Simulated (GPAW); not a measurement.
Runs of GPAW 26.7.0 on TiTe. It takes space group Fm-3m (No. 225, cubic). The conventional cell has a = 6.100 Å, b = 6.100 Å, c = 6.100 Å, α = 90.00°, β = 90.00°, γ = 90.00°. Ti (site symmetry m-3m) has 6 Te at 3.05 Å as nearest neighbours. Around Te (site symmetry m-3m) lie 6 Ti at 3.05 Å. The cell comes from a database or a generator and needn't be the stable form of this composition.

| task | level | potentials or basis | cell | eigensolver | gap on the mesh (eV) | pressure (GPa) | relaxed volume (Å³/atom) |
| --- | --- | --- | --- | --- | --- | --- | --- |
| relaxation of cell and atoms | BLYP | PAW data sets generated in the run's folder for this functional, pw | relaxed | davidson | none | 0.0 | (a) |
| relaxation of cell and atoms | BLYP+D3(BJ) | PAW data sets generated in the run's folder for this functional, pw | relaxed | davidson | none | -0.1 | 21.29 |
| relaxation of cell and atoms | BLYP+D4 | PAW data sets generated in the run's folder for this functional, pw | relaxed | davidson | none | 0.0 | 22.40 |
| relaxation of the atoms | PBE | GPAW PAW data sets (gpaw-data 1.2.1), pw | atoms relaxed from: strain = 0.01 | - | none | - | - |

Alike in all rows: no spin polarisation; k mesh 8 × 8 × 8; cutoff (eV) 600; smearing fermi-dirac 0.05 eV.

Task: Estimate the missing entries.

Result: (a) 23.99.

Caveats: the real-space grid changes only in steps as the cell moves; the volume moved by over 15 % at a fixed basis, so the end points are rough (some runs); pairwise dispersion overbinds metals, which lowers pressure and volume (some runs); the density grid can change from cell to cell, which puts small steps into energies and stress (some runs); the relaxation stopped at its first step, so nothing moved (some runs).

A k mesh can miss the band edges, and the runs leave out spin-orbit coupling on Te.

A gap of «none» marks a metal or a gap under the smearing width.

Wall times with 2 atoms in the input: PBE relaxation, 36 s; BLYP cell relaxation, 65 s; BLYP+D3(BJ) cell relaxation, 68 s; BLYP+D4 cell relaxation, 2.3 min. They ran on one thread of Arm Neoverse V1 or Intel Xeon Platinum 8488C (Sapphire Rapids). The times give a sense of scale, and aren't a controlled comparison. The hosts were shared with other jobs.
